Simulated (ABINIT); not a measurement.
The system is TiP.

```
CELL_PARAMETERS angstrom
0.00000 2.77530 2.77530
2.77530 0.00000 2.77530
2.77530 2.77530 0.00000
ATOMIC_POSITIONS crystal
Ti 0.50000 0.50000 0.50000
P 0.25000 0.25000 0.25000
```

The cell was built by a generator and needn't be a form met in nature.

Base run:

* Program: ABINIT 10.8.3 (patched build)
* Functional: AM05
* Potentials or basis: JTH PAW PBE v2.0
* Cutoff: 653 eV
* k mesh: 8 × 8 × 8
* Occupations: fermi-dirac, width 0.05 eV
* Spin: no spin polarisation

Its results: band gap on the k mesh none (metal or under the smearing width); pressure -2.6 GPa.

After a change of settings the same cell gave: band gap on the k mesh none (metal or under the smearing width); pressure -4.8 GPa. Which change was it?
A. functional from AM05 to SCAN
B. functional from AM05 to PBEsol
C. functional from AM05 to LDA
D. functional from AM05 to r2SCAN

C.

LDA binds more tightly than AM05, so the same cell stands under less pressure.

Caveats: the PAW data sets were made with another functional, which shifts forces and pressure a little.

Timing: 7 timed runs behind this (inputs of 2 atoms) took 71 s to 7.3 min of wall time each (median 78 s), on one thread of Arm Neoverse V2. Among them: LDA band structure, 71 s; AM05 band structure, 78 s; SCAN band structure, 4.3 min; r2SCAN band structure, 4.3 min. This isn't a like-for-like benchmark. The hosts were shared with other jobs.
